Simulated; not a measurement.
input.yaml:

```yaml
crystal:
  lattice:
    - [2.1012353312, 1.2131487841, 7.2634304203]
    - [-2.1012353312, 1.2131487841, 7.2634304203]
    - [0.0, -2.4262975682, 7.2634304203]
  atoms:
    - { symbol: K, position: [0.5, 0.5, 0.5] }
    - { symbol: Eu, position: [0.0, 0.0, 0.0], spin: 0.5 }
    - { symbol: S, position: [0.2659048294, 0.2659048294, 0.2659048294] }
    - { symbol: S, position: [0.7340951706, 0.7340951706, 0.7340951706] }
basis:
  ecutwfc: 420
  ecutrho_ratio: 4
kpoints:
  mp_grid: { grid: [8, 8, 8] }
hamiltonian:
  xc: pbe
  hubbard: { sites: [{ species: Eu, l: f, u_eff: 6.0 }] }
scf:
  occupations: { method: gaussian, width: 0.05 }
  lower_state_search: "off"
output:
  forces: true
  stress: true
  eigenvalues: true
  populations: true
  hubbard: { sites: [{ species: Eu, l: f }] }
magnetization:
  spin_polarized: true
checkpoint:
  read: start.run
```

Launched as:
```sh
dft run input.yaml --threads 2 --pin off --max-ram 2662MiB --backend cpu --events-out ev --progress --plain --runs-dir out
```

The folder start.run holds the converged state of an earlier run on the same cell, on a coarser mesh; the run starts from that state's density and uses only the symmetry operations that the state has.

The start was a prototype's sites filled with these elements; the Crystallography Open Database holds the compound in this structure.

Output, machine lines left out:

```
K: projections on atomic orbitals take those of the free atom [Ne] 3s2 3p6 4s1, of charge +0.00 (hamiltonian.pseudopotentials.projection_atoms); the dataset's partial waves leave at most 2.3e-7 of an orbital's norm unspanned inside its sphere
Eu: projections on atomic orbitals take those of the free atom [Kr 4d10] 4f7 5s2 5p6 5d0 6s2, of charge +0.00 (hamiltonian.pseudopotentials.projection_atoms); the dataset's partial waves leave at most 1.0e-3 of an orbital's norm unspanned inside its sphere
S: projections on atomic orbitals take those of the free atom [Ne] 3s2 3p4, of charge +0.00 (hamiltonian.pseudopotentials.projection_atoms); the dataset's partial waves leave at most 1.6e-7 of an orbital's norm unspanned inside its sphere
band count auto-derived: 26 (N_el = 38.0; filled up to band 19; 24 by the electrons, moments and atoms)
Pseudopotentials: kind: paw
Pseudopotential: K, paw, valence charge 9, recommended cutoff 420 eV (normal), K.paw
Pseudopotential: Eu, paw, valence charge 17, recommended cutoff 420 eV (normal), Eu.paw
Pseudopotential: S, paw, valence charge 6, recommended cutoff 420 eV (normal), S.paw
Crystal: 4 atoms, lattice volume = 111.092 Å³
Basis set: ecut = 420 eV, 2125 PW (Γ), FFT grids on a1−a3, a2−a3, a3, exchange–correlation on 60×60×108 points (8 copies of the dense FFT grid, shifted against one another)
Bands: 26, of which v1, the nominal top of the filled ones, is band 19 counted from 1 (18 counted from 0)
Symmetry: 12 space group operations
Space group: R-3m (ITA 166), of the structure as read, at distance tolerance 4.8e-5 Å
Magnetic group: BNS 166.97 (UNI 1327), of the structure as read, at distance tolerance 4.8e-5 Å
k-points: 65 of 512
Initial density: read from a saved state, or passed on in memory by an earlier SCF of this step, an earlier step, the calling program or the single point that the run made first
Starting moments: Σ|m| = 0.5 μB on 1 of 4 sites; this step starts from the density that it was given
Initial wavefunctions: pseudopotential atomic-orbital guess
Functional: x = pbe(κ = 0.804, μ = 0.21951), c = pbe(β = 0.06672)
iter 1 solved again at ethr=3.79e-5 eV; its pass at ethr=3.10e-3 eV (dr2=1.44e-2 eV) is discarded
```

```
SCF iter   1: F=—  HF=-12113.890275 eV  |F-HF|=—  |Δ(HF+E_count)|=         —  Δρ=3.47e-3 (↑3.47e-3 ↓7.64e-5)  dr2=1.44e-2  dr2_m=3.10e-3  M=6.000 μB ∫|m|=6.739 μB
SCF iter   2: F=—  HF=-12113.890019 eV  |F-HF|=—  |Δ(HF+E_count)|=   2.56e-4  Δρ=4.03e-4 (↑4.03e-4 ↓1.55e-4)  dr2=1.70e-4  dr2_m=4.42e-5  M=6.000 μB ∫|m|=6.780 μB
SCF iter   3: F=—  HF=-12113.890057 eV  |F-HF|=—  |Δ(HF+E_count)|=   3.79e-5  Δρ=1.25e-3 (↑1.25e-3 ↓1.08e-4)  dr2=2.07e-3  dr2_m=4.06e-4  M=6.000 μB ∫|m|=6.756 μB
SCF iter   4: F=—  HF=-12113.890276 eV  |F-HF|=—  |Δ(HF+E_count)|=   2.19e-4  Δρ=2.21e-4 (↑2.21e-4 ↓1.30e-4)  dr2=1.08e-4  dr2_m=1.31e-5  M=6.000 μB ∫|m|=6.761 μB
SCF iter   5: F=—  HF=-12113.890378 eV  |F-HF|=—  |Δ(HF+E_count)|=   1.02e-4  Δρ=1.42e-4 (↑1.42e-4 ↓7.47e-5)  dr2=4.30e-5  dr2_m=4.22e-6  M=6.000 μB ∫|m|=6.735 μB
SCF iter   6: F=—  HF=-12113.890384 eV  |F-HF|=—  |Δ(HF+E_count)|=   5.80e-6  Δρ=7.95e-5 (↑7.95e-5 ↓1.93e-5)  dr2=1.03e-5  dr2_m=1.80e-6  M=6.000 μB ∫|m|=6.738 μB
SCF iter   7: F=—  HF=-12113.890386 eV  |F-HF|=—  |Δ(HF+E_count)|=   1.53e-6  Δρ=1.91e-5 (↑1.91e-5 ↓5.27e-6)  dr2=3.21e-7  dr2_m=1.13e-7  M=6.000 μB ∫|m|=6.739 μB
SCF iter   8: F=—  HF=-12113.890386 eV  |F-HF|=—  |Δ(HF+E_count)|=   8.38e-7  Δρ=1.31e-5 (↑1.31e-5 ↓2.47e-6)  dr2=2.29e-7  dr2_m=4.50e-8  M=6.000 μB ∫|m|=6.738 μB
SCF iter   9: F=—  HF=-12113.890387 eV  |F-HF|=—  |Δ(HF+E_count)|=   5.59e-7  Δρ=1.83e-5 (↑1.83e-5 ↓1.86e-6)  dr2=5.35e-7  dr2_m=8.42e-8  M=6.000 μB ∫|m|=6.738 μB
SCF iter  10: F=—  HF=-12113.890387 eV  |F-HF|=—  |Δ(HF+E_count)|=   8.31e-8  Δρ=1.32e-5 (↑1.32e-5 ↓7.86e-7)  dr2=2.62e-7  dr2_m=4.14e-8  M=6.000 μB ∫|m|=6.738 μB
SCF iter  11: F=-12113.890387 eV  HF=-12113.890387 eV  |F-HF|=1.47e-10  |Δ(HF+E_count)|=   8.56e-9  Δρ=5.81e-7 (↑5.81e-7 ↓1.45e-7)  dr2=5.55e-10  dr2_m=7.70e-11  M=6.000 μB ∫|m|=6.738 μB
```

```
SCF 1 converged in 11 iterations: F = -12113.890387 eV  dr2 = 5.55e-10
SCF converged after 11 iterations
Magnetization: 6.0000 μB (22.0000 up, 16.0000 down)
Absolute magnetization: 6.7378 μB (∫|ρ↑−ρ↓|, with the PAW one-centre terms)
Per-site moments (μB) at R_I (Å): [(-0.00730, 1.34066), (6.24500, 1.17006), (-0.14550, 1.17006), (-0.14550, 1.17006)]
Free energy (F): -12113.890387 eV
E sigma→0 (E₀):  -12113.889510 eV
Entropy (-TS):   -0.001754 eV (-0.438 meV/atom)
Fermi energy:    5.713279 eV
--- Per-component energies (eV) ---
  E_band       = -194.366411
  E_kinetic    = 833.085995
  E_local      = -3253.755524  (includes V_loc(G=0)·N_el)
  E_nonlocal   = 509.312594
  E_hartree    = 1262.435409
  E_xc         = -515.383866
  E_vxc        = -553.710652  (∫ρ·V_xc dr)
  E_hubbard    = 0.797752  (on-site DFT+U / exact-exchange correction)
  E_vhub       = -17.373550  (the Hubbard potential's part of the band-sum identity)
  E_paw        = -8352.831487  (= ΣΔE_a)
  E_vpaw       = -236.794818  (= ΣTr[D̂ρ^β])
  E_aug_tail   =  0.000000  (compensation charges beyond the density's cutoff)
  E_ewald      = -2597.549505
  E_smearing   = -0.001754  (= −TS)
--- Forces (eV/Å), atoms counted from 1 ---
  atom   1  K      0.00000000     0.00000000     0.00000000
  atom   2  Eu     0.00000000     0.00000000     0.00000000
  atom   3  S      0.00000000     0.00000000    -0.00681742
  atom   4  S      0.00000000     0.00000000     0.00681742
--- Stress (GPa, compression-positive) ---
       -0.015260       0.000000       0.000000
        0.000000      -0.015260       0.000000
        0.000000       0.000000       0.009936
  P = ⅓ Tr σ = -0.0069 GPa (-0.069 kbar)
--- Löwdin populations: 4 sites ---
  site symbol       q [e]    m [muB]
     0      K      8.2403    -0.0053
     1     Eu     16.6473     6.3876
     2      S      6.4949    -0.2035
     3      S      6.4949    -0.2035
--- Occupation matrices: 1 shell (run DFT+U table (all-electron-ortho-atomic); ε = 1.87e-3) ---
  Eu1 f_4F up     Tr n = 6.2910  λ = 0.311 0.996 0.996 0.997 0.997 0.997 0.997
  Eu1 f_4F dn     Tr n = 0.0320  λ = 0.000 0.002 0.002 0.003 0.007 0.007 0.010
```

In short (PBE+U): pressure 0.0 GPa, gap on the mesh zero (metallic), site spin moments Eu 6.25; S -0.15 μB, largest force component 0.007 eV/Å.

Run time: 12 s on 2 threads of Intel(R) Xeon(R) 6975P-C (Granite Rapids) (shared host), peak memory 0.78 GiB.

Spin–orbit coupling, which matters for such heavy elements, is left out. Site moments are of spin, integrated over atomic spheres. For an f⁶ shell, the formal count of Eu here, Hund's rules give L = S = 3 and J = 0, a non-magnetic ion. Spin-polarised DFT, with or without U, favours a large spin moment instead, a known failure, so moments and magnetic energies here aren't predictions.
